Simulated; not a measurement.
# From formation energies to a reaction energy: Ti3Si8Mo

All numbers below come from DFT PBE, scalar-relativistic, plane waves, PAW. All cells share a 420 eV cutoff and Γ-centred k meshes spaced at most about 0.3 Å⁻¹ (about 0.25 or finer for metals, 2π included). No spin polarisation.

Energies over the elements count from the elements' standard structures at the same level, with no fitted energy shifts.

All energies are static (0 K, no zero-point motion).

A trial structure of Ti3Si8Mo (reached from: Ti/Mo ordered on a cell of Si2Mo; relaxed: space group P4/mmm (No. 123), a = 4.547 Å, c = 8.190 Å) has a formation energy of -0.407 eV/atom. At its composition the lowest mixture among the elements and 14 reference phases computed alike (others may be missing) consists of these:

```csv
phase,source,ΔE_f (eV/atom)
Si2Mo (I4/mmm),COD,-0.494
TiSi2 (Cmcm),Materials Project,-0.566
```

Question: Write the balanced decomposition and find its energy per atom, per formula unit and per mole of formula units.

Answer: Balancing Ti, Si and Mo gives Ti3Si8Mo → Si2Mo + 3 TiSi2. The left side holds 12 atoms, and the products take 3/12 (Si2Mo) and 9/12 (TiSi2) of them. The mixture therefore lies at 3/12 × (-0.494) + 9/12 × (-0.566) = -0.548 eV/atom. The reaction energy is -0.548 − (-0.407) = -0.141 eV/atom. Times 12 atoms that is -1.692 eV per Ti3Si8Mo, and times 96.485 it is -163 kJ per mole of Ti3Si8Mo. Decomposition is downhill, so the trial structure is unstable against this mixture.
